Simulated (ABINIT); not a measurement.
# CuO (P6_3/mmc) in ABINIT: equation of state

How stiff is CuO in PBE, and what volume does it want? The cell is scaled to several volumes.

Program: ABINIT 10.8.3 (patched build). These are calculated values, not measurements. Logs are shortened: lines on timing, memory, paths and dates and some standing lists are left out, and cuts for length are marked. The log counts tension as positive stress, the text compression.

### 1 Starting point

Symmetry: P6_3/mmc, No. 194, hexagonal system. The conventional cell has a = 3.180 Å, b = 3.180 Å, c = 4.431 Å, α = 90.00°, β = 90.00°, γ = 120.00°. Around Cu (site symmetry -3m) lie 6 O at 2.14 Å and 2 Cu at 2.22 Å. O (site symmetry -6m2) is surrounded by 6 Cu at 2.14 Å.

Measurements of this composition are mostly on another form, of space group No. 15.

### 2 Equation of state, PBE

File run.abi:

```
# Datasets: one volume each
ndtset 7
scalecart1 3*0.9795861087
scalecart2 3*0.9864848297
scalecart3 3*0.9932883884
scalecart4 3*1.0000000000
scalecart5 3*1.0066227096
scalecart6 3*1.0131594038
scalecart7 3*1.0196128224

# Pseudopotentials
pp_dirpath "./"
pseudos "Cu.GGA_PBE-JTH.xml, O.GGA_PBE-JTH.xml"

# Structure
acell 3*1.0 Angstrom
rprim
     3.1795331000     0.0000000000     0.0000000000
    -1.5897665500     2.7535564400     0.0000000000
     0.0000000000     0.0000000000     4.4314907300
ntypat 2
znucl 29 8
natom 4
typat 1 1 2 2
xred
     0.0000000000     0.0000000000     0.0000000000
     0.0000000000     0.0000000000     0.5000000000
     0.3333333333     0.6666666667     0.2500000000
     0.6666666667     0.3333333333     0.7500000000

# Plane-wave basis
ecut 26.0
pawecutdg 48.0
pawxcdev 0

# k points
kptopt 1
ngkpt 10 10 6
nshiftk 1
shiftk 0.0 0.0 0.0

# Exchange and correlation
ixc 11

# Bands and occupations
nband 30
occopt 3
tsmear 0.05 eV

# SCF cycle
nstep 100
tolvrs 1.0e-9

# Output
iomode 3
prtwf 0
prtden 0
prteig 0
prtebands 0
enunit 1
```

Potentials or basis: JTH PAW PBE v2.0.

The run is started by

```console
> mpirun --bind-to none -np 4 abinit run.abi > log 2>&1
```

run.abo:

```text
.Version 10.8.3 of ABINIT
 DATASET    1 : space group P6_3/m m c (#194); Bravais hP (primitive hexag.)
================================================================================
 Values of the parameters that define the memory need for DATASET  1.
     intxc =       0    ionmov =       0      iscf =      17    lmnmax =      18
     lnmax =       6     mgfft =      40  mpssoang =       3    mqgrid =    3001
     natom =       4  nloc_mem =       2    nspden =       1   nspinor =       1
    nsppol =       1      nsym =      24    n1xccc =       1    ntypat =       2
    occopt =       3   xclevel =       2
       mpw =        1585          nfft =       36000          nkpt =          56
Pmy_natom=         1
 PAW method is used; the additional fine FFT grid is defined by:
   mgfftf=        54    nfftf =     86400
================================================================================
================================================================================
[... 77 lines left out ...]
================================================================================
 Values of the parameters that define the memory need for DATASET  7.
     intxc =       0    ionmov =       0      iscf =      17    lmnmax =      18
     lnmax =       6     mgfft =      40  mpssoang =       3    mqgrid =    3001
     natom =       4  nloc_mem =       2    nspden =       1   nspinor =       1
    nsppol =       1      nsym =      24    n1xccc =       1    ntypat =       2
    occopt =       3   xclevel =       2
       mpw =        1776          nfft =       36000          nkpt =          56
Pmy_natom=         1
 PAW method is used; the additional fine FFT grid is defined by:
   mgfftf=        54    nfftf =     86400
================================================================================
================================================================================

--------------------------------------------------------------------------------
------------- Echo of variables that govern the present computation ------------
--------------------------------------------------------------------------------
 -outvars: echo values of preprocessed input variables --------
            acell      1.8897261259E+00  1.8897261259E+00  1.8897261259E+00 Bohr
              amu      6.35460000E+01  1.59994000E+01
             ecut      2.60000000E+01 Hartree
           enunit           1
                       outvar_i_n : Printing only first  50 k-points.
              ixc          11
           jdtset        1    2    3    4    5    6    7
                       outvar_i_n : Printing only first  50 k-points.
         kptrlatt       10    0    0      0   10    0      0    0    6
          kptrlen1     4.92201101E+01
          kptrlen2     4.95667420E+01
          kptrlen3     4.99085924E+01
          kptrlen4     5.02458229E+01
          kptrlen5     5.05785863E+01
          kptrlen6     5.09070279E+01
          kptrlen7     5.12312853E+01
            natom           4
            nband          30
           ndtset           7
            ngfft          30      30      40
          ngfftdg          40      40      54
             nkpt          56
            nstep         100
             nsym          24
           ntypat           2
                       prtocc : prtvol=0, do not print more k-points.
           occopt           3
        pawecutdg      4.80000000E+01 Hartree
         pawxcdev           0
           prtden           0
        prtebands           0
           prteig           0
            prtwf           0
            rprim1     3.1146264569E+00  0.0000000000E+00  0.0000000000E+00
                      -1.5573132285E+00  2.6973456381E+00  0.0000000000E+00
                       0.0000000000E+00  0.0000000000E+00  4.3410267599E+00
            rprim2     3.1365611687E+00  0.0000000000E+00  0.0000000000E+00
                      -1.5682805843E+00  2.7163416558E+00  0.0000000000E+00
                       0.0000000000E+00  0.0000000000E+00  4.3715983781E+00
            rprim3     3.1581933088E+00  0.0000000000E+00  0.0000000000E+00
                      -1.5790966544E+00  2.7350756387E+00  0.0000000000E+00
                       0.0000000000E+00  0.0000000000E+00  4.4017482854E+00
            rprim4     3.1795331000E+00  0.0000000000E+00  0.0000000000E+00
                      -1.5897665500E+00  2.7535564400E+00  0.0000000000E+00
                       0.0000000000E+00  0.0000000000E+00  4.4314907300E+00
            rprim5     3.2005902244E+00  0.0000000000E+00  0.0000000000E+00
[... 16 lines left out ...]
                      -5.0922333365E-17  1.7982304254E+00  1.0852566900E+00
                       1.5573132285E+00  8.9911521272E-01  3.2557700700E+00
           xangst2     0.0000000000E+00  0.0000000000E+00 -6.0668114672E-17
                       0.0000000000E+00  0.0000000000E+00  2.1857991891E+00
                       1.2035067211E-16  1.8108944372E+00  1.0928995945E+00
                       1.5682805843E+00  9.0544721859E-01  3.2786987836E+00
           xangst3     0.0000000000E+00  0.0000000000E+00  0.0000000000E+00
                       0.0000000000E+00  0.0000000000E+00  2.2008741427E+00
                      -1.7398392719E-17  1.8233837591E+00  1.1004370714E+00
                       1.5790966544E+00  9.1169187955E-01  3.3013112141E+00
           xangst4     0.0000000000E+00  0.0000000000E+00 -6.1499288023E-17
                       0.0000000000E+00  0.0000000000E+00  2.2157453650E+00
                       5.8171512165E-17  1.8357042933E+00  1.1078726825E+00
                       1.5897665500E+00  9.1785214667E-01  3.3236180475E+00
           xangst5     0.0000000000E+00  0.0000000000E+00  0.0000000000E+00
[... 24 lines left out ...]
                       0.0000000000E+00  0.0000000000E+00  4.1871519046E+00
                       1.0992822632E-16  3.4689783626E+00  2.0935759523E+00
                       3.0042233836E+00  1.7344891813E+00  6.2807278569E+00
            xcart5     0.0000000000E+00  0.0000000000E+00  0.0000000000E+00
                       0.0000000000E+00  0.0000000000E+00  4.2148821957E+00
                       1.0477410129E-16  3.4919523989E+00  2.1074410979E+00
                       3.0241194827E+00  1.7459761994E+00  6.3223232936E+00
            xcart6     0.0000000000E+00  0.0000000000E+00 -1.1774615525E-16
                       0.0000000000E+00  0.0000000000E+00  4.2422523273E+00
                      -1.9637255546E-16  3.5146280496E+00  2.1211261636E+00
                       3.0437571722E+00  1.7573140248E+00  6.3633784909E+00
            xcart7     0.0000000000E+00  0.0000000000E+00 -4.7398460393E-16
                       0.0000000000E+00  0.0000000000E+00  4.2692737713E+00
                       1.3868244578E-16  3.5370148191E+00  2.1346368856E+00
                       3.0631446833E+00  1.7685074095E+00  6.4039106569E+00
             xred      0.0000000000E+00  0.0000000000E+00  0.0000000000E+00
                       0.0000000000E+00  0.0000000000E+00  5.0000000000E-01
                       3.3333333333E-01  6.6666666667E-01  2.5000000000E-01
                       6.6666666667E-01  3.3333333333E-01  7.5000000000E-01
            znucl       29.00000    8.00000

================================================================================

 chkinp: Checking input parameters for consistency, jdtset=   1.

 chkinp: Checking input parameters for consistency, jdtset=   2.
[... 40 lines left out ...]
 getcut: wavevector=  0.0000  0.0000  0.0000  ngfft=  40  40  54
         ecut(hartree)=     48.000   => boxcut(ratio)=   2.11065

--- Pseudopotential description ------------------------------------------------
- pspini: atom type   1  psp file is ./Cu.GGA_PBE-JTH.xml
 Pseudopotential format is: paw10
 basis_size (lnmax)=  6 (lmn_size= 18), orbitals=   0   0   1   1   2   2
 Spheres core radius: rc_sph= 2.00090475
 Shapefunction is SIN type: shapef(r)=[sin(pi*r/rshp)/(pi*r/rshp)]**2
 Radius for shape functions =  1.80603571
 Compensation charge density is not taken into account in XC energy/potential

- pspini: atom type   2  psp file is ./O.GGA_PBE-JTH.xml
 Pseudopotential format is: paw10
 basis_size (lnmax)=  4 (lmn_size=  8), orbitals=   0   0   1   1
 Spheres core radius: rc_sph= 1.41465230
 Shapefunction is SIN type: shapef(r)=[sin(pi*r/rshp)/(pi*r/rshp)]**2
 Radius for shape functions =  1.20231231
 Compensation charge density is not taken into account in XC energy/potential

   4.18034755E+03                                ecore*ucvol(ha*bohr**3)
--------------------------------------------------------------------------------

================================================================================

--- !BeginCycle
iteration_state: {dtset: 1, }
solver: {iscf: 17, nstep: 100, nline: 4, wfoptalg: 10, }
tolerances: {tolvrs: 1.00E-09, }
...
[... 1371 lines left out ...]
-Cartesian components of stress tensor (GPa)         [Pressure= -3.9291E+00 GPa]
- sigma(1 1)=  1.74346085E+01  sigma(3 2)=  0.00000000E+00
- sigma(2 2)=  1.74346047E+01  sigma(3 1)=  0.00000000E+00
- sigma(3 3)= -2.30818748E+01  sigma(2 1)=  0.00000000E+00

== END DATASET(S) ==============================================================
================================================================================

 -outvars: echo values of variables after computation  --------
            acell      1.8897261259E+00  1.8897261259E+00  1.8897261259E+00 Bohr
           etotal1    -4.2808924739E+02
           etotal2    -4.2809240124E+02
           etotal3    -4.2809469249E+02
           etotal4    -4.2809620714E+02
           etotal5    -4.2809702981E+02
           etotal6    -4.2809722974E+02
           etotal7    -4.2809687715E+02
            fcart1    -2.9278867468E-27 -1.6904161994E-27 -0.0000000000E+00
                      -2.9278867468E-27 -1.6904161994E-27 -0.0000000000E+00
                      -2.6350980721E-26 -4.2260404985E-26 -0.0000000000E+00
                       3.2206754214E-26  4.5641237384E-26 -0.0000000000E+00
            fcart2    -5.8145897801E-27 -3.3567988376E-27 -0.0000000000E+00
                      -5.8149003251E-27 -3.3575928506E-27 -0.0000000000E+00
                       5.8147450526E-27  3.3571958441E-27 -0.0000000000E+00
                       5.8147450526E-27  3.3571958441E-27 -0.0000000000E+00
            fcart3     2.8877282564E-27  1.6674850631E-27 -0.0000000000E+00
                       2.8874198385E-27  1.6666964887E-27 -0.0000000000E+00
[... 66 lines left out ...]
                       0.0000000000E+00  0.0000000000E+00  2.2157453650E+00
                       5.8171512165E-17  1.8357042933E+00  1.1078726825E+00
                       1.5897665500E+00  9.1785214667E-01  3.3236180475E+00
           xangst5     0.0000000000E+00  0.0000000000E+00  0.0000000000E+00
                       0.0000000000E+00  0.0000000000E+00  2.2304196031E+00
                       5.5444066660E-17  1.8478616298E+00  1.1152098015E+00
                       1.6002951122E+00  9.2393081489E-01  3.3456294046E+00
           xangst6     0.0000000000E+00  0.0000000000E+00 -6.2308581988E-17
                       0.0000000000E+00  0.0000000000E+00  2.2449032530E+00
                      -1.0391588113E-16  1.8598610674E+00  1.1224516265E+00
                       1.6106869300E+00  9.2993053369E-01  3.3673548795E+00
           xangst7     0.0000000000E+00  0.0000000000E+00 -2.5082185055E-16
                       0.0000000000E+00  0.0000000000E+00  2.2592023853E+00
                       7.3387589809E-17  1.8717076356E+00  1.1296011927E+00
                       1.6209463590E+00  9.3585381781E-01  3.3888035780E+00
             xred      0.0000000000E+00  0.0000000000E+00  0.0000000000E+00
                       0.0000000000E+00  0.0000000000E+00  5.0000000000E-01
                       3.3333333333E-01  6.6666666667E-01  2.5000000000E-01
                       6.6666666667E-01  3.3333333333E-01  7.5000000000E-01
 Calculation completed.
```

It took 4.4 min on 4 MPI ranks of Arm Neoverse V1, shared host; peak memory 0.56 GiB.

What came out:

```yaml
Equilibrium_volume: 10.06 Å³/atom
Bulk_modulus_at_fixed_shape_and_positions: 165 GPa
Pressure_derivative_of_the_bulk_modulus: 4.7
```

Energy against volume, from the lowest point:
| volume (Å³/atom) | energy (meV/atom) |
| --- | --- |
| 9.117 | 54.30 |
| 9.311 | 32.85 |
| 9.505 | 17.26 |
| 9.699 | 6.96 |
| 9.893 | 1.36 |
| 10.087 | 0.00 |
| 10.281 | 2.40 |

Caveat: pressures at fixed basis lie under the slope of the energies; the cell was scaled at fixed shape and fractional positions, which overstates the stiffness of a crystal with free parameters, most of all of layers and chains; the run has no spin polarisation.
